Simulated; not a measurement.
All numbers below come from an electronic-structure code, DFT PBE, scalar-relativistic, plane waves, PAW, and for the lanthanide a 4f-in-core norm-conserving potential. All cells share a 660 eV cutoff and Γ-centred k meshes spaced about 0.3 Å⁻¹ or finer (0.25 for metals, 2π included). No spin polarisation.

Relaxed structures of NdTl₂P₃, with energies over the first row. Coordination counts P atoms around Nd and Tl (those within 1.25 times the shortest such distance or 1.15 times the sum of covalent radii, 1.27 where that leaves under three; a plus sign parts nearer from farther groups; the shortest distance is added where it exceeds 1.18 times the sum of covalent radii; a slash parts the counts of unlike sites).

| # | form | sites | V (Å³/atom) | coordination | ΔE (meV/atom) |
| --- | --- | --- | --- | --- | --- |
| 1 | P-4m2 | Nd 1b; Tl 2g; P 2g, 1a | 23.5 | Nd 8, Tl 5+2 from 3.0 Å | 0 |
| 2 | P-6m2 | Nd 1a; Tl 1d, 1e; P 3k | 30.2 | Nd 6, Tl 6 from 3.2 Å/6 from 3.5 Å | 44 |
| 3 | P3m1 | Nd 1a; Tl 1a, 1c; P 3d | 27.9 | Nd 6, Tl 3 from 3.2 Å/6 from 3.4 Å | 126 |
| 4 | P4mm | Nd 1a; Tl 2c; P 1b, 2c | 23.8 | Nd 8, Tl 1+2 | 129 |
| 5 | Cmm2 | Nd 2a; Tl 4d; P 4c, 2b | 23.6 | Nd 8, Tl 3 from 3.0 Å | 138 |

A further structure, relaxed alike:

```
CELL_PARAMETERS angstrom
4.41325 0.00000 0.00000
0.00000 4.59516 0.00000
0.00000 0.00000 7.54999
ATOMIC_POSITIONS crystal
Nd 0.50000 0.50000 0.66533
Tl 0.50000 0.00000 0.00651
Tl 0.00000 0.00000 0.46798
P 0.00000 0.50000 0.18313
P 0.00000 0.50000 0.89442
P 0.50000 0.50000 0.28262
```

**Question.** Place it among the others.

**Answer.** It falls between rows 2 and 3, 68 meV/atom above row 1, with space group Pmm2 (No. 25) and 25.5 Å³/atom. Counting P atoms around Nd and Tl, this cell has Nd 3, Tl 2+4 from 3.1 Å/10 from 3.1 Å and row 1 has Nd 8, Tl 5+2 from 3.0 Å. This cell holds P–P chains (shortest 2.18 Å); in row 1 the shortest P–P distance is 3.01 Å. Nd is surrounded by 3 P at 2.80–2.89 Å and 6 Tl at 3.45–3.52 Å; Tl on its first site has 2 P at 3.10 Å, 8 P at 3.30–3.45 Å and 2 Nd at 3.45 Å; around Tl on its second site lie 2 P at 3.15 Å, 4 P at 3.48 Å and 4 Nd at 3.52 Å; P on its first site is surrounded by 1 P at 2.18 Å, 2 P at 2.33 Å, 2 Tl at 3.15 Å and 4 Tl at 3.45 Å; 2 more sites not described.

The k mesh leaves some 4 meV/atom of noise in the energy of each metallic cell. Spin–orbit coupling, which can matter for Tl, is left out. Row 1 has imaginary phonons (to 157i cm⁻¹), so it is a saddle point at this level. Other cells relaxed within their symmetry can be saddle points.

The lanthanide is trivalent by construction, without f bands, f moments or other valences.

Wall time of the runs, where recorded: PBE cell relaxation (6 runs, 6 atoms), 2.5 to 12 min each on one thread; PBE phonon run, 13 min on 3 threads. They ran on Arm Neoverse V2. Launch command of the longest: `dft run input.yaml --threads 3 --pin off --max-ram 8448MiB --backend cpu --events-out ev --progress --plain --runs-dir out`. The times give a sense of scale, and aren't a controlled comparison. The hosts were shared with other jobs. The program was a development build.
